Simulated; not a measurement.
**Two states of NaGdO2**

```xyz
8
Lattice="-0.0501 4.8086 0.0438 4.6786 -0.0501 -0.0165 2.3328 2.3299 -5.3445" Properties=species:S:1:pos:R:3 pbc="T T T"
O     2.2948    2.1733   -3.0439
O     2.1978    4.7653   -0.2834
O     2.2246    4.6972   -5.0935
O     4.8318    4.5338   -2.3614
Gd    4.5878   -0.0196   -0.0206
Gd    2.2940    4.6326   -2.7320
Na    4.5195    4.6654   -5.3089
Na    4.6627    2.3411   -2.8074
```

Single point with PBE. Cutoff 420 eV, PAW datasets, 4×4×4 (shifted by 0, 0, 0.5 steps) k mesh, fermi-dirac filling (width 0.1 eV).

State A: Gd5 up, Gd6 down (collinear spin). State B: Gd5 up, Gd6 up (collinear spin).

Question: Compare the two self-consistent states.

Answer: State A is lower by 1.9 meV an atom at zero smearing.

| state | free energy (meV/atom) | largest moment in a small sphere (μB) | net moment (μB/cell) | gap on mesh (eV) | pressure (GPa) | largest force (eV/Å) |
| --- | --- | --- | --- | --- | --- | --- |
| A | 0.0 | 6.79 | 0.00 | 3.12 | -3.1 | 1.41 |
| B | 1.9 | 6.80 | 14.00 | 2.92 | -3.0 | 1.40 |

Origin: a strained cell with displaced atoms, so it need not be a known compound. Caveats: an odd or shifted mesh can miss the band edges, so this level's true gap may be smaller; f shells without a U or exact exchange are poorly placed.

Timing: two timed runs behind this (inputs of 8 atoms) needed 1.9 min of wall time each, on one thread (processor not recorded). The program was a development build.
